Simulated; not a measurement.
# SCF log, YCuS$_{2}$

YCuS$_{2}$ is taken as a randomly packed, unrelaxed cell, 16 atoms in the cell.

These are results of DFT, PBE, PAW, plane waves, scalar-relativistic in a development build ahead of 0.2.0, not measurements.

Input file:

```yaml
crystal:
  lattice:
    - [7.731551, 0.706952, 0.242932]
    - [0.168288, 6.039136, 0.457963]
    - [1.021682, -0.321916, 7.384964]
  atoms:
    - { symbol: Cu, position: [0.128508, 0.749606, 0.519196] }
    - { symbol: Cu, position: [0.634243, 0.223061, 0.940375] }
    - { symbol: Cu, position: [0.848326, 0.588785, 0.419593] }
    - { symbol: Cu, position: [0.007472, 0.61956, 0.86153] }
    - { symbol: S, position: [0.265059, 0.327782, 0.953449] }
    - { symbol: S, position: [0.706301, 0.808951, 0.997349] }
    - { symbol: S, position: [0.451817, 0.171779, 0.696808] }
    - { symbol: S, position: [0.792627, 0.455436, 0.119216] }
    - { symbol: "Y", position: [0.550551, 0.921435, 0.368518] }
    - { symbol: "Y", position: [0.967304, 0.209414, 0.649112] }
    - { symbol: "Y", position: [0.028677, 0.064326, 0.193352] }
    - { symbol: "Y", position: [0.417256, 0.436983, 0.304831] }
    - { symbol: S, position: [0.738233, 0.859681, 0.678236] }
    - { symbol: S, position: [0.386866, 0.669699, 0.967006] }
    - { symbol: S, position: [0.101382, 0.58413, 0.166782] }
    - { symbol: S, position: [0.224827, 0.955688, 0.829009] }
hamiltonian:
  xc: pbe
  pseudopotentials: { kind: paw }
basis:
  ecutwfc: 420
kpoints:
  mp_grid: { grid: [2, 3, 2] }
scf:
  occupations: { method: tetrahedron }
  lower_state_search: "off"
  max_iter: 50
output:
  forces: true
  stress: true
```

Command:
```sh
dft run input.yaml --threads 2 --pin off --max-ram 5120MiB --backend cpu --events-out ev --progress --plain --runs-dir out
```

Program output, abridged:

```
Warning: output.forces, output.stress, relax.cell or npt_langevin: where a Kohn–Sham band that disperses or a degenerate level is filled in part under the method tetrahedron, the forces or the stress that this run publishes need not agree with its energy (scf.occupations.method in the input reference, under Limitations); prefer a smearing scheme for the forces or the stress
band count auto-derived: 106 (N_el = 168.0; filled up to band 84; 101 by the electrons, moments and atoms)
Pseudopotentials: kind: paw
Pseudopotential: Cu, paw, valence charge 19, recommended cutoff 420 eV (normal), Cu.paw
Pseudopotential: S, paw, valence charge 6, recommended cutoff 420 eV (normal), S.paw
Pseudopotential: Y, paw, valence charge 11, recommended cutoff 420 eV (normal), Y.paw
Functional definition: PBE
Crystal: 16 atoms, lattice volume = 343.898 Å³
Basis set: ecut = 420 eV, 6733 PW (Γ), exchange–correlation on 108×90×100 points (8 copies of the dense FFT grid, shifted against one another)
Bands: 106, of which v1, the nominal top of the filled ones, is band 84 counted from 1 (83 counted from 0)
Symmetry: 1 space group operations
Space group: P1 (ITA 1), of the structure as read, at distance tolerance 7.0e-5 Å
k-points: 8 of 12 (time reversal used)
Non-local potential: Cu, projectors of the file, l = 0: 3, l = 1: 2, l = 2: 3, l = 3: 1
Non-local potential: S, projectors of the file, l = 0: 2, l = 1: 2, l = 2: 2
Non-local potential: Y, projectors of the file, l = 0: 3, l = 1: 2, l = 2: 2, l = 3: 1
Initial density: superposition of atomic densities (neutral atoms: chi_scale 0, normalization atom), corrected by the library's trained network
Initial wavefunctions: pseudopotential atomic-orbital guess
Functional: x = pbe(κ = 0.804, μ = 0.2195149727645171), c = pbe(β = 0.06672455060314922)
SCF iter   1: F=—  HF=-49110.658707 eV  |F-HF|=—  |Δ(HF+E_count)|=         —  Δρ=5.47e-3  dr2=2.23e-1  ethr=1.77e-3  ⟨swp⟩=6.0  Hψ=3146  notcnv=0  defer=8
preconditioner: auto → Kerker (q_TF=auto, 2.421 Å⁻¹)  [metal: no gap  n_scr=80 (ndim 8)  ℏωp=20.4 eV  f_vac=0.011]
SCF iter   2: F=—  HF=-49110.645478 eV  |F-HF|=—  |Δ(HF+E_count)|=   1.32e-2  Δρ=4.15e-3  dr2=5.67e-2  ethr=1.33e-4  ⟨swp⟩=2.0  Hψ=1154  notcnv=0  defer=119
SCF iter   3: F=—  HF=-49110.647702 eV  |F-HF|=—  |Δ(HF+E_count)|=   2.22e-3  Δρ=4.94e-3  dr2=7.98e-2  ethr=3.37e-5  ⟨swp⟩=2.0  Hψ=1442  notcnv=0  defer=119
SCF iter   4: F=—  HF=-49110.637993 eV  |F-HF|=—  |Δ(HF+E_count)|=   9.71e-3  Δρ=9.03e-4  dr2=4.62e-3  ethr=3.37e-5  ⟨swp⟩=2.0  Hψ=1027  notcnv=0  defer=119
SCF iter   5: F=—  HF=-49110.637886 eV  |F-HF|=—  |Δ(HF+E_count)|=   1.08e-4  Δρ=6.17e-4  dr2=1.23e-3  ethr=2.75e-6  ⟨swp⟩=2.0  Hψ=1226  notcnv=0  defer=119
SCF iter   6: F=—  HF=-49110.638064 eV  |F-HF|=—  |Δ(HF+E_count)|=   1.78e-4  Δρ=6.40e-4  dr2=1.15e-3  ethr=7.33e-7  ⟨swp⟩=2.1  Hψ=1459  notcnv=0  defer=119
[... 1 iterations left out ...]
SCF iter   8: F=—  HF=-49110.637845 eV  |F-HF|=—  |Δ(HF+E_count)|=   3.18e-5  Δρ=1.06e-4  dr2=4.08e-5  ethr=8.61e-8  ⟨swp⟩=2.0  Hψ=1013  notcnv=0  defer=119
SCF iter   9: F=—  HF=-49110.637692 eV  |F-HF|=—  |Δ(HF+E_count)|=   1.54e-4  Δρ=1.77e-4  dr2=7.88e-5  ethr=2.43e-8  ⟨swp⟩=2.0  Hψ=1458  notcnv=0  defer=119
SCF iter  10: F=—  HF=-49110.637692 eV  |F-HF|=—  |Δ(HF+E_count)|=   2.98e-7  Δρ=4.56e-5  dr2=7.07e-6  ethr=2.43e-8  ⟨swp⟩=2.2  Hψ=1452  notcnv=0  defer=119
SCF iter  11: F=—  HF=-49110.637687 eV  |F-HF|=—  |Δ(HF+E_count)|=   4.62e-6  Δρ=2.13e-5  dr2=1.38e-6  ethr=4.21e-9  ⟨swp⟩=2.0  Hψ=1023  notcnv=0  defer=119
SCF iter  12: F=—  HF=-49110.637686 eV  |F-HF|=—  |Δ(HF+E_count)|=   1.10e-6  Δρ=9.85e-6  dr2=3.88e-7  ethr=8.24e-10  ⟨swp⟩=2.0  Hψ=1017  notcnv=0  defer=119
SCF iter  13: F=—  HF=-49110.637686 eV  |F-HF|=—  |Δ(HF+E_count)|=   1.46e-7  Δρ=3.47e-5  dr2=2.88e-6  ethr=2.31e-10  ⟨swp⟩=2.2  Hψ=1444  notcnv=0  defer=119  recentre
SCF iter  14: F=-49110.637686 eV  HF=-49110.637686 eV  |F-HF|=3.65e-9  |Δ(HF+E_count)|=   1.15e-7  Δρ=2.69e-6  dr2=2.86e-8  ethr=5.95e-11  ⟨swp⟩=6.0  Hψ=3753  notcnv=0
the band table was not solved further: it holds the bands as the self-consistency loop left them (on a frozen-density pass, as that pass's own solve left them): under tetrahedron occupations the density rests on a record of the degenerate levels that were filled as one, which a solve that changes the bands would l [...]
SCF 1 converged in 14 iterations: F = -49110.637686 eV  dr2 = 2.86e-8
  greatest PAW one-centre occupation: 1.000 electrons in one spin orbital (limit 2), on the Cu atom at site 3 (counted from 0), in its partial waves of l = 0
SCF converged after 14 iterations
Stability not checked: this state was not tested for a lower state beside it, because cold or Methfessel-Paxton smearing, or corrected tetrahedra, fill the levels in a way that the test cannot read (fill_not_monotonic; see scf.lower_state_search)
Free energy (F): -49110.637686 eV
Harris-Foulkes:  -49110.637686 eV  (|F-HF|=3.65e-9)
Internal energy: -49110.637592 eV  (E = F + TS)
E sigma→0 (E₀):  -49110.637686 eV
Entropy (-TS):   -0.000094 eV (-0.006 meV/atom)
Fermi energy:    9.164041 eV
--- Per-component energies (eV) ---
  E_band       = -2429.353161
  E_kinetic    = 3260.173892
  E_local      = -28152.070209  (includes V_loc(G=0)·N_el)
  E_nonlocal   = 2015.413600
  E_hartree    = 12245.014008
  E_xc         = -1817.907191
  E_vxc        = -1944.177625  (∫ρ·V_xc dr)
  E_paw        = -22775.389314  (= ΣΔE_a)
  E_vpaw       = -2098.705008  (= ΣTr[D̂ρ^β])
  E_aug_tail   = 0.001144  (compensation charges beyond the density's cutoff)
  E_ewald      = -13885.873522
  E_smearing   = -0.000094  (= −TS)
  E_closure    = 0.000000  (closes the sum)
  Σ components = -49110.637686   (vs F -49110.637686, Δ=0.00e0)
--- Forces (eV/Å), atoms counted from 1 ---
  atom   1  Cu    -0.12567838    -0.12810794     0.06923681
  atom   2  Cu    -0.02066308    -0.15111095     0.28899418
  atom   3  Cu     0.31588284     0.32007653    -0.11760757
  atom   4  Cu     0.06279408     0.42852107    -0.32630215
  atom   5  S     -0.25843650     0.31196559    -0.19566231
  atom   6  S      0.16057672     2.33480061     1.57646294
  atom   7  S      1.20849285     1.55328228    -1.08751156
  atom   8  S     -1.40614564    -3.10588678     0.39912827
  atom   9  Y      0.03300685    -0.34453603     0.29670034
  atom  10  Y      0.21197805    -0.60371417     0.87064886
  atom  11  Y      0.24660290    -0.18396582    -1.36073934
  atom  12  Y     -0.44315669     0.48517586    -0.36221380
  atom  13  S      1.36536798     0.05967553    -2.93151130
  atom  14  S      2.03266631    -1.86140885     0.76756127
  atom  15  S     -0.24696470     0.90307599     2.55310136
  atom  16  S     -3.13643087    -0.01780713    -0.44028491
  max |Σ_I F_I| component: 1.07e-4 eV/Å
--- Stress (GPa, compression-positive) ---
       -1.148938      -0.528979      -1.211298
       -0.528979       1.973888      -0.248515
       -1.211298      -0.248515      -3.339799
  P = ⅓ Tr σ = -0.8383 GPa (-8.383 kbar)
--- Band table (eV; the first three rows and the last of 8) ---
k-point 0: bands = ["-103.5728", "-103.2410", "-103.0535", "-103.0097", "-61.0383", "-60.9557", "-60.8651", "-60.7285", "-60.6065", "-60.5553", "-60.5302", "-60.4712", "-60.4198", "-60.3994", "-60.3767", "-60.3251", "-34.4682", "-34.4064", "-34.1289", "-33.9947", "-14.5133", "-14.4746", "-14.4113", "-14.3936", "-14.3824", "-14.3401", "-14.2783", "-14.1242", "-14.1012", "-14.0339", "-13.9668", "-13.7902", "-7.2553", "-5.7245", "-5.3488", "-4.2657", "-4.1379", "-3.4205", "-2.6553", "-2.3706", "2.0502", "2.6564", "2.8648", "2.9625", "3.4180", "3.5750", "3.8950", "4.1702", [...]
k-point 1: bands = ["-103.5728", "-103.2410", "-103.0535", "-103.0097", "-61.0383", "-60.9557", "-60.8651", "-60.7285", "-60.6065", "-60.5553", "-60.5302", "-60.4712", "-60.4198", "-60.3994", "-60.3767", "-60.3251", "-34.4679", "-34.4067", "-34.1289", "-33.9947", "-14.5009", "-14.4640", "-14.4082", "-14.3940", "-14.3806", "-14.3491", "-14.2982", "-14.1247", "-14.1013", "-14.0340", "-13.9668", "-13.7902", "-7.2320", "-5.7220", "-5.3684", "-4.2827", "-4.1655", "-3.4016", "-2.6383", "-2.3764", "1.8907", "2.7185", "2.9592", "3.0312", "3.4722", "3.6123", "4.0003", "4.1526", [...]
k-point 2: bands = ["-103.5728", "-103.2410", "-103.0535", "-103.0097", "-61.0383", "-60.9557", "-60.8651", "-60.7285", "-60.6065", "-60.5553", "-60.5302", "-60.4712", "-60.4198", "-60.3994", "-60.3767", "-60.3251", "-34.4681", "-34.4064", "-34.1224", "-34.0015", "-14.5130", "-14.4764", "-14.4135", "-14.3829", "-14.3411", "-14.3077", "-14.2785", "-14.1492", "-14.1129", "-14.0064", "-13.9737", "-13.8650", "-7.0010", "-6.0582", "-5.4662", "-4.4862", "-4.0418", "-3.0373", "-2.5903", "-2.3207", "1.9770", "2.4048", "2.7156", "3.1898", "3.3407", "3.5230", "3.9043", "4.3243", [...]
k-point 7: bands = ["-103.5728", "-103.2410", "-103.0535", "-103.0097", "-61.0383", "-60.9557", "-60.8651", "-60.7285", "-60.6065", "-60.5553", "-60.5302", "-60.4712", "-60.4198", "-60.3994", "-60.3767", "-60.3251", "-34.4678", "-34.4067", "-34.1224", "-34.0015", "-14.4999", "-14.4657", "-14.4102", "-14.3816", "-14.3499", "-14.3082", "-14.2982", "-14.1506", "-14.1129", "-14.0066", "-13.9737", "-13.8646", "-6.9537", "-5.9729", "-5.6719", "-4.5615", "-3.7848", "-3.1661", "-2.5370", "-2.3549", "1.9627", "2.3086", "2.7936", "3.1031", "3.3485", "3.5489", "4.0086", "4.2979", [...]
```

The run took 18 s on 2 threads of Arm Neoverse V2 (shared host), peak memory 0.77 GiB.
